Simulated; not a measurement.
# Structure search for Mg2CdTe3

Theory: DFT PBE, scalar-relativistic, plane waves, PAW. Settings: cutoff 420 eV, Γ-centred meshes spaced at most about 0.3 Å⁻¹, and about 0.25 Å⁻¹ or finer for metals (2π included), Gaussian smearing. No spin polarisation.

The zero of energy is the elements' standard structures at the same level; no fitted shifts are applied.

All energies are static (0 K, no zero-point motion). The comparison covers the computed candidates alone. For metals, differences of a few meV/atom aren't resolved. These runs have no spin–orbit coupling, which can matter for Te. Kohn–Sham gaps at this level usually fall short of measured ones. The missing spin–orbit coupling can work the other way here. The reference form of Te is held partly by dispersion forces, which this level lacks.

Invented guesses were relaxed alike, and ends that match in structure were merged. ΔE counts from the first row. Coordination counts Te atoms around Cd and Mg (those within 1.25 times the shortest such distance or 1.15 times the sum of covalent radii, 1.27 where that leaves under three). The ends were matched against large subsets of the Crystallography Open Database and the Materials Project, so a missing match doesn't prove that a structure is unreported.

```
#                                reached from  type and space group  atoms  Å³/atom  coordination  ΔE (meV/atom)  gap on mesh (eV)  in databases
1      Mg and Cd ordered on zinc blende sites        P3m1 (No. 156)      6     35.1    Mg 4, Cd 4              0              1.46      no match
2         Mg and Cd ordered on wurtzite sites      P6_3mc (No. 186)     12     35.1    Mg 4, Cd 4              1              1.49      no match
3  Mg and Cd ordered on nickel arsenide sites    P6_3/mmc (No. 194)     12     27.5    Mg 6, Cd 6            106              0.27      no match
4  Mg and Cd ordered on nickel arsenide sites       P-31m (No. 162)     12     27.6    Mg 6, Cd 6            107              0.12      no match
5  Mg and Cd ordered on nickel arsenide sites    P6_3/mcm (No. 193)     12     27.6    Mg 6, Cd 6            109              0.00      no match
```

The first two are tied within the noise. The first: Space group P3m1 (No. 156), trigonal, a = 4.633 Å, c = 11.316 Å. Mg on its first site is surrounded by 4 Te at 2.82 Å; around Mg on its second site lie 4 Te at 2.82–2.83 Å; around Cd lie 4 Te at 2.85–2.86 Å; around Te on its first site lie 3 Mg at 2.82 Å and 1 Cd at 2.86 Å; Te on its second site is surrounded by 1 Mg at 2.82 Å and 3 Cd at 2.85 Å; 1 more site not described. Its energy over the elements is −0.740 eV/atom. It lies below the elements, which doesn't yet make it stable against other compounds or structures. An observed structure of this formula, if there is one, may be missing.

Space group P3m1 (No. 156). a = 4.633 Å, b = 4.633 Å, c = 11.316 Å, α = 90.00°, β = 90.00°, γ = 120.00°
```json
{"atom": "Mg", "site": "1b", "symmetry": "3m.", "x": "0.3333", "y": "0.6667", "z": "0.9994"}
{"atom": "Mg", "site": "1c", "symmetry": "3m.", "x": "0.6667", "y": "0.3333", "z": "0.6693"}
{"atom": "Cd", "site": "1a", "symmetry": "3m.", "x": "0.0000", "y": "0.0000", "z": "0.3321"}
{"atom": "Te", "site": "1a", "symmetry": "3m.", "x": "0.0000", "y": "0.0000", "z": "0.0792"}
{"atom": "Te", "site": "1c", "symmetry": "3m.", "x": "0.6667", "y": "0.3333", "z": "0.4202"}
{"atom": "Te", "site": "1b", "symmetry": "3m.", "x": "0.3333", "y": "0.6667", "z": "0.7499"}
```

The second: Space group P6_3mc (No. 186), hexagonal, a = 4.633 Å, c = 22.647 Å. Mg on its first site is surrounded by 4 Te at 2.82–2.83 Å; around Mg on its second site lie 4 Te at 2.82–2.83 Å; Cd is surrounded by 4 Te at 2.86–2.87 Å; Te on its first site has 4 Mg at 2.82–2.83 Å; 2 more sites not described. Counting Te atoms around Cd and Mg, the first and the second both have Mg 4, Cd 4. Shaken at random and relaxed again, row 1 came back. Cells without such a test can be saddle points.

```cif
data_structure
_symmetry_space_group_name_H-M 'P 1'
_symmetry_Int_Tables_number 1
_cell_length_a 4.6335
_cell_length_b 4.6335
_cell_length_c 22.6466
_cell_angle_alpha 90.000
_cell_angle_beta 90.000
_cell_angle_gamma 120.000
_cell_volume 421.06
loop_
_atom_site_label
_atom_site_type_symbol
_atom_site_fract_x
_atom_site_fract_y
_atom_site_fract_z
_atom_site_occupancy
Mg1 Mg 0.33333 0.66667 0.66424 1
Mg2 Mg 0.33333 0.66667 0.99947 1
Mg3 Mg 0.66667 0.33333 0.16424 1
Mg4 Mg 0.66667 0.33333 0.49947 1
Cd1 Cd 0.33333 0.66667 0.33322 1
Cd2 Cd 0.66667 0.33333 0.83322 1
Te1 Te 0.33333 0.66667 0.12422 1
Te2 Te 0.33333 0.66667 0.45976 1
Te3 Te 0.33333 0.66667 0.78909 1
Te4 Te 0.66667 0.33333 0.28909 1
Te5 Te 0.66667 0.33333 0.62422 1
Te6 Te 0.66667 0.33333 0.95976 1
```
